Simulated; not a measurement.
Level of theory: DFT PBE, scalar-relativistic, plane waves, PAW. All cells share a 420 eV cutoff and Γ-centred k meshes spaced at most about 0.3 Å⁻¹ (about 0.25 or finer for metals, 2π included). No spin polarisation.

Each guess is relaxed in cell and atoms at zero pressure, on a coarse mesh first where it starts far from rest and then on a converged one. The steps can't lower the symmetry of the start, but it can rise. Energies are static (0 K, no zero-point motion).

Two unrelaxed guesses for Sc3B2N:

Guess 1.

```xyz
6
Lattice="-1.8637 1.8637 4.7246 1.8637 -1.8637 4.7246 1.8637 1.8637 -4.7246" Properties=species:S:1:pos:R:3 pbc="T T T"
Sc    0.0000    1.8637    2.3623
Sc    0.0000    0.0000    4.7246
Sc    1.8637    0.0000    2.3623
B     0.0000    0.0000    6.5267
B     0.0000    0.0000    2.9226
N     0.0000    0.0000    0.0000
```

Guess 2.

```xyz
6
Lattice="5.3260 0.0000 0.0000 -2.6630 4.6124 0.0000 0.0000 0.0000 3.5533" Properties=species:S:1:pos:R:3 pbc="T T T"
Sc   -1.4102    3.8891    0.0000
Sc    0.0000    1.4466    0.0000
Sc    1.4102    3.8891    0.0000
B     2.6630    1.5375    0.0000
B     0.0000    0.0000    1.7767
N     2.6630    1.5375    1.7767
```

**Question.** Which guess leads to the lower structure, and by how much?

**Answer.** Guess 1 ends lower, by 294 meV/atom. Guess 1: I4/mmm at 10.9 Å³/atom → I4/mmm at 15.9 Å³/atom; Guess 2: P-6m2 at 14.5 Å³/atom → P-6m2 at 17.1 Å³/atom. Counting B or Sc atoms around N (for each partner element, those within 1.25 times its shortest distance or 1.15 times the sum of covalent radii, where it is the nearest in units of that sum or under 1.3), the end of guess 1 and the end of guess 2 both have N 2. End of guess 1. Conventional cell: a = 5.053 Å, c = 7.468 Å. Sc on a site of symmetry -4m2 has 4 B at 2.57 Å; B is surrounded by 1 N at 1.38 Å, 1 Sc at 2.35 Å and 4 Sc at 2.57 Å; around N lie 2 B at 1.38 Å; 1 more site not described. End of guess 2. Conventional cell: a = 6.483 Å, c = 2.823 Å. Sc is surrounded by 2 B at 2.32 Å and 2 Sc at 2.82 Å; B on its first site has 2 N at 1.41 Å; N is surrounded by 2 B at 1.41 Å; 1 more site not described.

Ends held by symmetry can be saddle points. Neither end is the lowest form computed: that has space group P4mm (No. 99) and lies 0.59 eV/atom below the better end. Some structure types and database cells were kept out of the candidates from the start, so a known form may be missing.
